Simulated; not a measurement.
Li3ZrN2: competing structures

Method: DFT PBE, scalar-relativistic, plane waves, PAW. Settings: cutoff 420 eV, Γ-centred meshes spaced at most about 0.3 Å⁻¹, and about 0.25 Å⁻¹ or finer for metals (2π included), Gaussian smearing. No spin polarisation.

Energies over the elements count from the elements' standard structures at the same level (N₂ as a molecule), with no fitted energy shifts.

All energies are static (0 K, no zero-point motion). Only the structures computed here compete, so a lower one can exist. For metals, differences of a few meV/atom aren't resolved. A magnetic state wasn't ruled out in cells without spin, among them P4mm, P-6m2, P-3m1, Imm2, P-4m2.

Invented guesses were relaxed alike, and ends that match in structure were merged. ΔE counts from the first row. Coordination counts N atoms around Li and Zr (those within 1.25 times the shortest such distance or 1.15 times the sum of covalent radii; a plus sign parts nearer from farther groups; the shortest distance is added where it is long for a bond; a slash parts the counts of unlike sites). The ends were matched against large subsets of the Crystallography Open Database and the Materials Project, so a missing match doesn't prove that a structure is unreported.

| # | reached from | type and space group | atoms | Å³/atom | coordination | ΔE (meV/atom) | gap on mesh (eV) | in databases |
| --- | --- | --- | --- | --- | --- | --- | --- | --- |
| 1 | Dy2CuAg3 type (P4mm) | P4mm (No. 99) | 6 | 14.6 | Li 1/5, Zr 1+4 | 0 | 0.00 | no match |
| 2 | Ce2Ga3Cu type (P3m1), changed on relaxing | P-6m2 (No. 187) | 6 | 14.6 | Li 3/6 from 4.1 Å, Zr 6 | 17 | 0.00 | no match |
| 3 | a cell proposed by chemical analogy | P-3m1 (No. 164) | 6 | 9.1 | Li 3+1/6 from 2.4 Å, Zr 6 | 37 | 0.00 | no match |
| 4 | Cu2GeS3 type (Imm2) | Imm2 (No. 44) | 6 | 13.3 | Li 2/3, Zr 4 | 74 | 0.00 | no match |
| 5 | a cell proposed by chemical analogy | P-4m2 (No. 115) | 6 | 11.4 | Li 4, Zr 4 | 78 | 0.00 | no match |

The lowest: Space group P4mm (No. 99), tetragonal, a = 3.182 Å, c = 8.647 Å. Li on its first site is surrounded by 1 N at 1.95 Å, 4 Li at 3.18 Å and 4 Zr at 3.25 Å; Li on its second site has 5 N at 2.25–2.27 Å, 4 Zr at 2.93 Å and 4 Li at 2.94 Å; Li on its third site has 1 N at 1.85 Å; Zr is surrounded by 1 N at 1.91 Å, 4 N at 2.29 Å, 4 Li at 2.93 Å, 4 Zr at 3.18 Å and 4 Li at 3.25 Å; N on its first site has 1 Li at 1.95 Å, 1 Li at 2.27 Å and 4 Zr at 2.29 Å; 1 more site not described. Its energy over the elements is −0.72 eV/atom. A negative formation energy is needed for stability but isn't enough: competing phases decide. An observed structure of this formula, if there is one, may be missing.

```
CELL_PARAMETERS angstrom
3.18232 0.00000 0.00000
0.00000 3.18232 0.00000
0.00000 0.00000 8.64704
ATOMIC_POSITIONS crystal
Li 0.00000 0.00000 0.88590
Li 0.00000 0.00000 0.37423
Li 0.50000 0.50000 0.59259
Zr 0.50000 0.50000 0.15741
N 0.00000 0.00000 0.11121
N 0.50000 0.50000 0.37866
```

The second: Space group P-6m2 (No. 187), hexagonal, a = 3.181 Å, c = 9.968 Å. Li on a site of symmetry 3m has 3 N at 2.06 Å, 3 Zr at 2.89 Å and 9 Li at 3.18–3.31 Å; Li on a site of symmetry -6m2 is surrounded by 12 Li at 3.18–3.31 Å; Zr has 6 N at 2.25 Å, 6 Li at 2.89 Å and 6 Zr at 3.18 Å; N has 3 Li at 2.06 Å, 3 Zr at 2.25 Å and 1 N at 2.60 Å. Counting N atoms around Li and Zr, the first has Li 1/5, Zr 1+4 and the second has Li 3/6 from 4.1 Å, Zr 6. Cells relaxed within their symmetry can be saddle points.

```cif
data_structure
_symmetry_space_group_name_H-M 'P 1'
_symmetry_Int_Tables_number 1
_cell_length_a 3.1814
_cell_length_b 3.1814
_cell_length_c 9.9676
_cell_angle_alpha 90.000
_cell_angle_beta 90.000
_cell_angle_gamma 120.000
_cell_volume 87.37
loop_
_atom_site_label
_atom_site_type_symbol
_atom_site_fract_x
_atom_site_fract_y
_atom_site_fract_z
_atom_site_occupancy
Li1 Li 0.66667 0.33333 0.27582 1
Li2 Li 0.66667 0.33333 0.72418 1
Li3 Li 0.00000 0.00000 0.00000 1
Zr1 Zr 0.00000 0.00000 0.50000 1
N1 N 0.33333 0.66667 0.63030 1
N2 N 0.33333 0.66667 0.36970 1
```

Some structure types and database cells were kept out of the candidates from the start, so a known form may be missing.
